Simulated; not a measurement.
A plane-wave DFT run (scalar-relativistic PAW potentials unless the input names others): input and command.

```yaml
crystal:
  lattice:
    - [-2.7392985886, 2.7392985886, 5.812301305]
    - [2.7392985886, -2.7392985886, 5.812301305]
    - [2.7392985886, 2.7392985886, -5.812301305]
  atoms:
    - { symbol: Mg, position: [0.0, 0.0, 0.0] }
    - { symbol: Mg, position: [0.75, 0.25, 0.5] }
    - { symbol: Br, position: [0.2249210154, 0.2249210154, 0.0] }
    - { symbol: Br, position: [0.9749210154, 0.4749210154, 0.5] }
    - { symbol: Br, position: [0.5250789846, 0.0250789846, 0.5] }
    - { symbol: Br, position: [0.7750789846, 0.7750789846, 0.0] }
basis:
  ecutwfc: 420
kpoints:
  mp_grid: { grid: [6, 6, 6] }
hamiltonian:
  xc: pbe
  pseudopotentials: { kind: nc }
scf:
  occupations: { method: gaussian, width: 0.02 }
  max_iter: 75
output:
  forces: true
  eigenvalues: true
  stress: true
magnetization:
  spin_polarized: true
  spin_orbit: true
```

```bash
dft run input.yaml --threads 1 --pin off --max-ram 2560MiB --backend cpu --events-out ev --progress --plain --runs-dir out
```

Task: What will the program do with this input?

Result: The program refuses it, because of spin-orbit coupling on scalar files and without noncollinear: true (magnetization: not typed → {"spin_polarized": true, "spin_orbit": true}; hamiltonian.pseudopotentials: not typed → {"kind": "nc"}). Without those keys it is accepted.

Abridged log:
```
Error: 2 input errors — fix all and re-run
  1. inconsistent input (magnetization.spin_orbit, magnetization.noncollinear): true requires noncollinear: true — spin–orbit coupling acts on 2-spinor wavefunctions; set both flags
  2. inconsistent input (magnetization.spin_orbit, hamiltonian.pseudopotentials.kind): true requires a fully-relativistic hamiltonian.pseudopotentials.kind (nc_fr or paw_fr), or kind: all_electron without datasets and paw, which then solves Dirac's equation on LAPW. paw_fr resolves this project's PAW files (source: dft) by j as it reads them
```

Cost: 1 run of about 0.0097 core-minutes, on Arm Neoverse V2 (shared hosts).